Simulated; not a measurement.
All numbers below come from an electronic-structure code, DFT PBE, scalar-relativistic, plane waves, PAW. All cells share a 420 eV cutoff and Γ-centred k meshes spaced about 0.3 Å⁻¹ or finer (0.25 for metals, 2π included). No spin polarisation.

Temperature and zero-point effects are left out.

Two relaxed structures of BeTe₆:

A.

```
CELL_PARAMETERS angstrom
4.43446 0.00000 0.00000
0.00000 4.43446 0.00000
0.00000 0.00000 11.15815
ATOMIC_POSITIONS crystal
Be 0.00000 0.00000 0.00000
Te 0.50000 0.00000 0.89050
Te 0.00000 0.50000 0.10951
Te 0.00000 0.00000 0.37025
Te 0.50000 0.50000 0.36392
Te 0.00000 0.00000 0.62975
Te 0.50000 0.50000 0.63608
```

B.

```
CELL_PARAMETERS angstrom
3.81011 2.19977 4.42379
-3.81011 2.19977 4.42379
0.00000 -4.39953 4.42379
ATOMIC_POSITIONS crystal
Be 0.00000 0.00000 0.00000
Te 0.80287 0.39928 0.07106
Te 0.19713 0.60072 0.92894
Te 0.39928 0.07106 0.80287
Te 0.07106 0.80287 0.39928
Te 0.60072 0.92894 0.19713
Te 0.92894 0.19713 0.60072
```

**Question.** Which would you expect to be lower, and how large is the difference?

**Answer.** A is lower, by 28 meV/atom. A has space group P-4m2 (No. 115), 31.3 Å³/atom and no gap on its mesh; B has space group R-3 (No. 148), 31.8 Å³/atom and no gap. Counting Te atoms around Be (those within 1.25 times the shortest such distance or 1.15 times the sum of covalent radii, 1.27 where that leaves under three), A has Be 4 and B has Be 6. A and B both hold Te–Te pairs. Even the lower one lies +0.14 eV/atom against the reference forms of the elements (uncorrected), so neither is stable at this level. Both come from trial cells of a structure search, whose lowest cell (P-42m, 36.4 Å³/atom) lies 84 meV/atom below the lower of the two.

The k mesh leaves some 4 meV/atom of noise in the energy of each metallic cell. Weakly bound directions are ill-defined at this level, which has no dispersion term (P-4m2), and this can change margins and order among such cells. These runs have no spin–orbit coupling, which can matter for Te. Cells relaxed within their symmetry can be saddle points. Some structure types and database cells were kept out of the candidates from the start, so a known form may be missing.

Cost: 3 of the runs behind this (PBE cell relaxation; inputs of 7 atoms) took 4.9 to 5.9 min of wall time each, on one thread of Arm Neoverse V2. Launch command: `dft run input.yaml --threads 1 --pin off --max-ram 2560MiB --backend cpu --events-out ev --progress --plain --runs-dir out`. The hosts were shared with other jobs. The program was a development build.
